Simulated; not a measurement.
input.yaml

```yaml
crystal:
  lattice:
    - [7.0096312503, 0.0, 0.0]
    - [0.0, 7.0096312503, 0.0]
    - [0.0, 0.0, 7.0096312503]
  atoms:
    - { symbol: Ca, position: [1.0, 0.0, 1.0] }
    - { symbol: Ca, position: [0.5, 0.5, 0.5] }
    - { symbol: Ca, position: [0.25, 0.0, 0.5] }
    - { symbol: Ca, position: [0.75, 0.0, 0.5] }
    - { symbol: Ca, position: [0.5, 0.25, 1.0] }
    - { symbol: Ca, position: [0.5, 0.75, 1.0] }
    - { symbol: Ca, position: [1.0, 0.5, 0.25] }
    - { symbol: Ca, position: [1.0, 0.5, 0.75] }
hamiltonian:
  xc: blyp
  pseudopotentials:
    kind: paw
    paw:
      Ca: "pseudopotentials/Ca.paw"
basis:
  ecutwfc: 420
  fft_grid_basis: typed
kpoints:
  mp_grid: { grid: [5, 5, 5], shift: [0, 0, 0] }
magnetization:
  spin_polarized: false
scf:
  occupations: { method: fermi_dirac, width: 0.1 }
```

Terminal output

```
Engine: dft, x86_64-unknown-linux-gnu
Pseudopotentials: kind: paw
Pseudopotential: Ca, paw, valence charge 10, recommended cutoff 420 eV (normal) 
Functional definition: BLYP
  parameter beta = 0.0042
  parameter a = 0.04918
  parameter b = 0.132
  parameter c = 0.2533
  parameter d = 0.349
  exchange = b88_x(beta = beta)
  correlation = lyp_c(a = a, b = b, c = c, d = d)
Crystal: 8 atoms, lattice volume = 344.418 Å³
Basis set: ecut = 420 eV, 6763 PW (Γ), exchange–correlation on 96×96×96 points (8 copies of the dense FFT grid, shifted against one another)
Bands: 48, of which v1, the nominal top of the filled ones, is band 40 counted from 1 (39 counted from 0)
Symmetry: 48 space group operations
Space group: Pm-3n (ITA 223), of the structure as read, at distance tolerance 7.0e-5 Å
k-points: 10 of 125
Non-local potential: Ca, projectors of the file, l = 0: 3, l = 1: 2, l = 2: 2
PAW form: soft (Blöchl's): semilocal exchange-correlation on the pseudo side does not see the compensation charge
PAW frozen core: Ca, regenerated for the run's functional, and the local potential with it (the file was generated under x = pbe(κ = 0.804, μ = 0.2195149727645171), c = pbe(β = 0.06672455060314922))
PAW one-centre angular grid: Ca, 110 points (default); XC on 64 Gauss nodes
Initial density: superposition of atomic densities (neutral atoms: chi_scale 0, normalization atom), corrected by the library's trained network
Initial wavefunctions: pseudopotential atomic-orbital guess
Functional: x = b88, c = lyp
SCF iter   1: F=—  HF=-14580.841707 eV  |F-HF|=—  |Δ(HF+E_count)|=         —  Δρ=3.17e-3  dr2=2.63e-2  ethr=1.77e-3  ⟨swp⟩=12.3  Hψ=5415  notcnv=0
automatic band count: the SCF goes on with 56 bands, as 48 were too few: the levels above may hold too much charge
SCF iter   2: F=—  HF=-14580.855034 eV  |F-HF|=—  |Δ(HF+E_count)|=   1.33e-2  Δρ=1.92e-3  dr2=1.35e-2  ethr=3.29e-5  ⟨swp⟩=2.4  Hψ=871  notcnv=0
SCF iter   3: F=—  HF=-14580.858819 eV  |F-HF|=—  |Δ(HF+E_count)|=   3.78e-3  Δρ=3.89e-4  dr2=6.55e-4  ethr=1.68e-5  ⟨swp⟩=3.0  Hψ=1064  notcnv=0
SCF iter   4: F=—  HF=-14580.859497 eV  |F-HF|=—  |Δ(HF+E_count)|=   6.78e-4  Δρ=1.12e-4  dr2=6.81e-5  ethr=8.19e-7  ⟨swp⟩=2.4  Hψ=835  notcnv=0
SCF iter   5: F=—  HF=-14580.859905 eV  |F-HF|=—  |Δ(HF+E_count)|=   4.08e-4  Δρ=2.61e-5  dr2=1.77e-6  ethr=8.52e-8  ⟨swp⟩=2.3  Hψ=994  notcnv=0
SCF iter   6: F=—  HF=-14580.859911 eV  |F-HF|=—  |Δ(HF+E_count)|=   6.00e-6  Δρ=7.10e-6  dr2=2.30e-7  ethr=2.22e-9  ⟨swp⟩=2.6  Hψ=1024  notcnv=0
SCF iter   7: F=-14580.859912 eV  HF=-14580.859912 eV  |F-HF|=2.78e-8  |Δ(HF+E_count)|=   5.30e-7  Δρ=2.36e-6  dr2=2.78e-8  ethr=1.25e-10  ⟨swp⟩=3.0  Hψ=1066  notcnv=0
SCF 1 converged in 7 iterations: F = -14580.859912 eV  dr2 = 2.78e-8
SCF converged after 7 iterations
Free energy (F): -14580.859912 eV
Harris-Foulkes:  -14580.859912 eV  (|F-HF|=2.78e-8)
Internal energy: -14580.566840 eV  (E = F + TS)
E sigma→0 (E₀):  -14580.713376 eV
Entropy (-TS):   -0.293072 eV (-36.634 meV/atom)
Fermi energy:    5.264156 eV
--- Per-component energies (eV) ---
  E_band       = -1387.835122
  E_kinetic    = 2204.816427
  E_local      = -6875.581247  (includes V_loc(G=0)·N_el)
  E_nonlocal   = 516.764875
  E_hartree    = 2309.480408
  E_xc         = -1073.351341
  E_vxc        = -1335.527418  (∫ρ·V_xc dr)
  E_paw        = -6926.973058  (= ΣΔE_a)
  E_vpaw       = -517.272411  (= ΣTr[D̂ρ^β])
  E_aug_tail   = -0.000046  (compensation charges beyond the density's cutoff)
  E_ewald      = -4735.865005
  E_core_change = 0.142146  (= ΣΔE_core)
  E_smearing   = -0.293072  (= −TS)
  E_closure    = -0.000000  (closes the sum)
  Σ components = -14580.859912   (vs F -14580.859912, Δ=0.00e0)
```

Launched by

```sh
dft run input.yaml --threads 4 --pin off --max-ram 8192MiB --backend cpu --events-out ev --progress --plain --runs-dir out
```

On 4 threads of AMD EPYC 9R14 (Zen 4) (shared host) this took about 1.6 s of wall time and 5.8 s of CPU time, with 0.78 GiB at the peak.
